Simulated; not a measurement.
BeCdO₂ as one 4-atom ordering (P3m1) on the wurtzite lattice, relaxed with r2SCAN: 13 runs in a PAW code, each a construction of maximally localised Wannier functions. It is trigonal, P3m1 (No. 156); a = 3.050 Å, c = 5.442 Å in the conventional setting, 10.96 Å³ an atom. Be is surrounded by 4 O at 1.55–1.84 Å; Cd is surrounded by 4 O at 2.14 Å; O is surrounded by 1 Be at 1.55 Å and 3 Cd at 2.14 Å; O is surrounded by 3 Be at 1.84 Å and 1 Cd at 2.14 Å. Spin-unpolarised throughout. Whether this structure exists isn't addressed.

```xyz
4
Lattice="3.0503 0.0000 0.0000 -1.5251 2.6416 0.0000 0.0000 0.0000 5.4421" Properties=species:S:1:pos:R:3 pbc="T T T"
Be    0.0000    1.7611    0.0795
Cd    1.5251    0.8805    2.8392
O     0.0000    1.7611    1.6251
O     1.5251    0.8805    4.9800
```

Windows count from the top of the filled bands; a dash means that no such window was set (without an outer window there is no disentanglement). Rows marked drawn have settings drawn at random (some not listed).

```csv
functional,SCF mesh,trial orbitals,functions,mesh,window (eV),frozen (eV),settings,Ω total (Å²),Ω invariant (Å²),largest spread (Å²),least projectability,"interpolation miss of the model's filled bands (eV, to the nearest computed level)"
PBE,9×9×4,"O s, O p",8,12×12×4,–,–,chosen,10.15,9.40,1.64,0.67,0.023
PBE,9×9×4,O p,6,6×6×4,–,–,chosen,9.53,9.31,1.91,0.68,0.072
PBE,9×9×4,"Cd d, O p",11,6×6×4,–,–,chosen,9.23,8.94,1.23,0.69,0.072
r2SCAN,9×9×4,"O s, O p",8,6×6×4,–,–,chosen,9.26,8.54,1.48,0.74,0.052
r2SCAN,9×9×4,Cd d,5,6×6×4,–,–,chosen,5.70,5.53,1.38,0.76,0.006
HSE06,6×6×4,"O s, O p",8,6×6×4,–,–,chosen,8.83,8.14,1.38,0.75,–
HSE06,6×6×4,Cd d,5,6×6×4,–,–,chosen,5.42,5.28,1.29,0.77,–
PBE,9×9×4,O p (plain search),6,6×6×4,–,–,drawn,9.55,9.31,1.91,0.68,0.070
PBE,9×9×4,Cd d,5,4×4×4,–,–,drawn,5.72,5.52,1.42,0.76,0.086
```

Problem. Estimate from these rows what the further settings give.

| functional | SCF mesh | trial orbitals | functions | mesh | window (eV) | frozen (eV) | settings |
| --- | --- | --- | --- | --- | --- | --- | --- |
| PBE | 9×9×4 | O s, O p | 8 | 6×6×2 | – | – | chosen |
| r2SCAN | 9×9×4 | O p | 6 | 6×6×4 | – | – | chosen |
| PBE | 9×9×4 | O s, O p | 8 | 6×6×4 | – | – | chosen |
| PBE | 9×9×4 | Cd d | 5 | 6×6×4 | – | – | chosen |

Solution.

| functional | SCF mesh | trial orbitals | functions | mesh | window (eV) | frozen (eV) | settings | Ω total (Å²) | Ω invariant (Å²) | largest spread (Å²) | least projectability | interpolation miss of the model's filled bands (eV, to the nearest computed level) |
| --- | --- | --- | --- | --- | --- | --- | --- | --- | --- | --- | --- | --- |
| PBE | 9×9×4 | O s, O p | 8 | 6×6×2 | – | – | chosen | 9.27 | 8.50 | 1.46 | 0.70 | 0.164 |
| r2SCAN | 9×9×4 | O p | 6 | 6×6×4 | – | – | chosen | 9.05 | 8.86 | 1.80 | 0.71 | 0.052 |
| PBE | 9×9×4 | O s, O p | 8 | 6×6×4 | – | – | chosen | 9.76 | 9.01 | 1.59 | 0.70 | 0.071 |
| PBE | 9×9×4 | Cd d | 5 | 6×6×4 | – | – | chosen | 5.99 | 5.79 | 1.46 | 0.74 | 0.007 |

A dash in the last column means that the miss wasn't evaluated.

For O s, O p with PBE the spread goes 9.27 Å² (6×6×2), 9.76 Å² (6×6×4), 10.15 Å² (12×12×4): finite differences on a coarse mesh understate it.

Spin-orbit coupling is left out.

Cost: 13 timed runs behind this (inputs of 4 atoms) took 3.2 s to 1.9 min of wall time each (median 4.2 s), on 4 threads of Arm Neoverse V1. Launch command: `dft run input.yaml --threads 4 --pin off --max-ram 3686MiB --backend cpu --events-out ev --progress --plain --runs-dir out`. The hosts were shared, so the times are rough. The program was a development build.
